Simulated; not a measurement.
Method: DFT PBE, scalar-relativistic, plane waves, PAW. All cells share a 420 eV cutoff and Γ-centred k meshes spaced at most about 0.3 Å⁻¹ (about 0.25 or finer for metals, 2π included). No spin polarisation.

Each guess is relaxed in cell and atoms at zero pressure, on a coarse mesh first where it starts far from rest and then on a converged one. The steps can't lower the symmetry of the start, but it can rise. Energies are static (0 K, no zero-point motion).

Two unrelaxed guesses for Mg2ZnS3:

A.

Space group P4/mmm (No. 123). a = 4.021 Å, b = 4.021 Å, c = 8.781 Å, α = 90.00°, β = 90.00°, γ = 90.00°
```
atom  site  symmetry       x       y       z
  Mg    2g       4mm  0.0000  0.0000  0.6995
  Zn    1d     4/mmm  0.5000  0.5000  0.5000
   S    1a     4/mmm  0.0000  0.0000  0.0000
   S    2h       4mm  0.5000  0.5000  0.3176
```

B.

Space group P6/mmm (No. 191). a = 5.675 Å, b = 5.675 Å, c = 4.059 Å, α = 90.00°, β = 90.00°, γ = 120.00°
```csv
atom,site,symmetry,x,y,z
Mg,2c,-6m2,0.3333,0.6667,0.0000
Zn,1a,6/mmm,0.0000,0.0000,0.0000
S,3g,mmm,0.5000,0.0000,0.5000
```

Question: Do they relax into the same structure? If not, which is lower?

Answer: No. A ends lower, by 296 meV/atom. A: P4/mmm at 23.7 Å³/atom → P4/mmm at 22.5 Å³/atom; B: P6/mmm at 18.9 Å³/atom → P6/mmm at 21.6 Å³/atom. Counting S atoms around Mg and Zn (those within 1.25 times the shortest such distance or 1.15 times the sum of covalent radii; a plus sign parts nearer from farther groups; the shortest distance is added where it is long for a bond), the end of A has Mg 1+4, Zn 2 and the end of B has Mg 6, Zn 12 from 3.7 Å. End of A. Conventional cell: a = 3.572 Å, c = 10.565 Å. Mg is surrounded by 1 S at 2.30 Å and 4 S at 2.65 Å; Zn is surrounded by 2 S at 2.20 Å; S on a site of symmetry 4/mmm has 2 Mg at 2.30 Å; 1 more site not described. End of B. Conventional cell: a = 6.505 Å, c = 3.534 Å. Around Mg lie 6 S at 2.58 Å, 2 Mg at 3.53 Å, 3 Mg at 3.76 Å and 3 Zn at 3.76 Å; Zn is surrounded by 2 Zn at 3.53 Å, 12 S at 3.70 Å and 6 Mg at 3.76 Å (long contacts); S has 4 Mg at 2.58 Å, 4 S at 3.25 Å, 2 S at 3.53 Å and 4 Zn at 3.70 Å.

Ends held by symmetry can be saddle points. Neither end is the lowest form computed: that has space group P-4m2 (No. 115) and lies 265 meV/atom below the better end. Some types were kept out of the candidates beforehand, so the set may lack a known form.
